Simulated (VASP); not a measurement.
InGaO2:

```
CELL_PARAMETERS angstrom
3.91435 0.00000 0.00000
0.00000 3.91435 0.00000
0.00000 0.00000 3.85917
ATOMIC_POSITIONS crystal
In 0.50000 0.50000 0.00000
Ga 0.00000 0.00000 0.00000
O 0.00000 0.50000 0.50000
O 0.50000 0.00000 0.50000
```

The cell was built by a generator and needn't be a form met in nature.

| Quantity | Value |
| --- | --- |
| Program | VASP 6.6.1 |
| Task | relaxation of cell and atoms |
| Functional | PBE |
| Potentials or basis | VASP PAW PBE potentials, release 64 (In_d, Ga_d, O) |
| Cutoff | 520 eV |
| k mesh | 4 × 4 × 4 |
| Occupations | gaussian, width 0.15 eV |
| Spin | no spin polarisation |

At the start: pressure -7.4 GPa; volume 14.78 Å³/atom.

Problem. How do energy, volume and symmetry change on relaxing?

Solution. Over 9 steps the energy falls by 520.7 meV/atom and the volume is 12.94 Å³/atom (-12.5 %); space group P4/mmm (No. 123, to 0.05 Å).

The path:
| step | energy change (eV) | largest force (eV/Å) | pressure (GPa) | volume (Å³) |
| --- | --- | --- | --- | --- |
| 1 | 0.0000 | 0.0000 | -7.43 | 59.13 |
| 2 | -1.7791 | 0.0000 | -1.93 | 52.81 |
| 3 | -1.9566 | 0.0000 | 0.47 | 51.30 |
| 4 | -1.9899 | 0.0000 | 9.17 | 48.16 |
| 5 | -2.0409 | 0.0000 | 4.27 | 49.61 |
| 6 | -2.0410 | 0.0000 | 5.12 | 49.36 |
| 7 | -2.0794 | 0.0000 | -1.68 | 52.21 |
| 8 | -2.0831 | 0.0000 | 0.99 | 51.51 |
| 9 | -2.0826 | 0.0000 | -0.30 | 51.77 |

Final structure:
```
CELL_PARAMETERS angstrom
4.16982 0.00000 0.00000
0.00000 4.16982 0.00000
0.00000 0.00000 2.97730
ATOMIC_POSITIONS crystal
In 0.50000 0.50000 0.00000
Ga 0.00000 0.00000 0.00000
O 0.00000 0.50000 0.50000
O 0.50000 0.00000 0.50000
```

Caveat: the k mesh is coarse (spacing up to 0.41 Å⁻¹), so the values aren't converged.

Cost: the PBE cell relaxation behind this (4 atoms in its input) needed 58 s on one MPI rank of Intel Xeon Platinum 8488C (Sapphire Rapids). Launch command: `mpirun -np 1 vasp_std > vasp.out`. The host was shared, so the time is rough.
